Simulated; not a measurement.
Level of theory: DFT PBE, scalar-relativistic, plane waves, PAW. Settings: cutoff 420 eV, Γ-centred meshes spaced at most about 0.3 Å⁻¹, and about 0.25 Å⁻¹ or finer for metals (2π included), Gaussian smearing. No spin polarisation.

Each guess is relaxed in cell and atoms at zero pressure, on a coarse mesh first where it starts far from rest and then on a converged one. The steps can't lower the symmetry of the start, but it can rise. Energies are static (0 K, no zero-point motion).

Two unrelaxed guesses for Ti₃Si₂N₅:

A. (collinear spin from parallel moments)

```cif
data_structure
_symmetry_space_group_name_H-M 'R-3m:H'
_symmetry_Int_Tables_number 166
_cell_length_a 3.2787
_cell_length_b 3.2787
_cell_length_c 40.1554
_cell_angle_alpha 90.000
_cell_angle_beta 90.000
_cell_angle_gamma 120.000
_cell_volume 373.83
loop_
_atom_site_label
_atom_site_type_symbol
_atom_site_symmetry_multiplicity
_atom_site_Wyckoff_symbol
_atom_site_fract_x
_atom_site_fract_y
_atom_site_fract_z
_atom_site_occupancy
Ti1 Ti 3 a 0.00000 0.00000 0.00000 1
Ti2 Ti 6 c 0.00000 0.00000 0.20000 1
Si1 Si 6 c 0.33333 0.66667 0.06667 1
N1 N 6 c 0.66667 0.33333 0.03333 1
N2 N 6 c 0.66667 0.33333 0.23333 1
N3 N 3 b 0.33333 0.66667 0.16667 1
```

B. (collinear spin from parallel moments)

```cif
data_structure
_symmetry_space_group_name_H-M 'I4/mmm'
_symmetry_Int_Tables_number 139
_cell_length_a 3.2787
_cell_length_b 3.2787
_cell_length_c 23.1837
_cell_angle_alpha 90.000
_cell_angle_beta 90.000
_cell_angle_gamma 90.000
_cell_volume 249.22
loop_
_atom_site_label
_atom_site_type_symbol
_atom_site_symmetry_multiplicity
_atom_site_Wyckoff_symbol
_atom_site_fract_x
_atom_site_fract_y
_atom_site_fract_z
_atom_site_occupancy
Ti1 Ti 4 e 0.00000 0.00000 0.30000 1
Ti2 Ti 2 b 0.50000 0.50000 0.00000 1
Si1 Si 4 e 0.50000 0.50000 0.40000 1
N1 N 4 e 0.50000 0.50000 0.30000 1
N2 N 4 e 0.50000 0.50000 0.10000 1
N3 N 2 a 0.00000 0.00000 0.00000 1
```

Question: Do they relax into the same structure? If not, which is lower?

Answer: No. A ends lower, by 163 meV/atom. A: R-3m at 12.5 Å³/atom → R-3m at 8.9 Å³/atom; B: I4/mmm at 12.5 Å³/atom → I4/mmm at 9.3 Å³/atom. Counting N atoms around Si and Ti (those within 1.25 times the shortest such distance or 1.15 times the sum of covalent radii, 1.27 where that leaves under three; a plus sign parts nearer from farther groups; a slash parts the counts of unlike sites), the end of A has Ti 3+3/6, Si 6 and the end of B has Ti 6, Si 1+4. End of A. Conventional cell: a = 2.846 Å, c = 38.165 Å. Ti on a site of symmetry -3m has 6 N at 2.27 Å and 6 Ti at 2.85 Å; Si is surrounded by 6 N at 1.93–1.94 Å; N on a site of symmetry 3m is surrounded by 3 Si at 1.93 Å and 3 Ti at 2.27 Å; 3 more sites not described. End of B. Conventional cell: a = 2.930 Å, c = 21.664 Å. Ti on a site of symmetry 4mm has 4 N at 2.11 Å, 2 N at 2.25–2.30 Å and 8 Ti at 2.79–2.93 Å; Si is surrounded by 1 N at 1.81 Å, 4 N at 2.07 Å and 1 N at 2.28 Å; N on a site of symmetry 4mm has 1 Si at 1.81 Å, 4 Ti at 2.11 Å and 1 Ti at 2.25 Å; 3 more sites not described.

Ends held by symmetry can be saddle points.
